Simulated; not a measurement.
**VOF₃ — ¹⁷O NMR of the central transition**

Cell: a diffraction structure from the COD, ions relaxed with PBE at fixed cell.

```cif
data_VOF3
_symmetry_space_group_name_H-M 'P2_1/c'
_symmetry_Int_Tables_number 14
_cell_length_a 5.5690
_cell_length_b 5.0070
_cell_length_c 9.3410
_cell_angle_alpha 90.000
_cell_angle_beta 91.320
_cell_angle_gamma 90.000
loop_
_atom_site_label
_atom_site_type_symbol
_atom_site_symmetry_multiplicity
_atom_site_Wyckoff_symbol
_atom_site_fract_x
_atom_site_fract_y
_atom_site_fract_z
V V 4 e 0.6768 0.9189 0.3773
O O 4 e 0.8061 0.6676 0.4405
F9 F 4 e 0.6505 0.1386 0.5467
F13 F 4 e 0.9085 0.1179 0.3178
F17 F 4 e 0.5538 0.8019 0.2110
```

One atom of each set is listed.

Method: Kohn–Sham DFT, r2SCAN, plane waves and PAW, scalar-relativistic, 500 eV cutoff, Γ-centred 4×5×3 k-points, Fermi–Dirac smearing 0.02 eV.

¹⁷O has I = 5/2 and Q = -25.58 mb (Pyykkö 2018); at 9.4 T its Larmor frequency is ν₀ = 54.3 MHz. Only the quadrupole interaction is simulated: positions count from each site's isotropic chemical shift, and J coupling is left out, as are shift anisotropy and dipolar coupling, which fast spinning averages.

Simulated pattern of one O site (fast magic-angle spinning, Gaussian broadening 0.03 kHz):

```tsv
offset (kHz)	height
-0.4938	0
-0.4713	4
-0.4487	12
-0.4261	18
-0.4036	20
-0.3810	21
-0.3584	23
-0.3359	25
-0.3133	28
-0.2907	32
-0.2682	53
-0.2456	91
-0.2230	100
-0.2005	85
-0.1779	63
-0.1553	51
-0.1328	45
-0.1102	40
-0.0876	36
-0.0651	34
-0.0425	31
-0.0199	27
0.0026	12
0.0252	1
```

(1) Which |C_Q| and η does the pattern imply?

Results:

(1) The pattern spans 0.470 kHz before broadening and its centre of gravity is at -0.210 kHz, which fixes P_Q; the places of the horns and steps fix η. That gives P_Q = 1.38 MHz, |C_Q| = 1.23 MHz and η = 0.88. The sign of C_Q can't be read from the pattern.

The largest force is 0.8 eV/Å, so the atoms aren't at the calculated equilibrium and relaxing them would move these values.

The run took 1.7 min of wall time (1.7 min of CPU time) and 1.3 GiB at its peak, on 1 thread of Arm Neoverse V2 (aarch64; 8 cores open to the job, memory cap 3.0 GiB, no GPU), a shared host with a load of 0.4 a core.
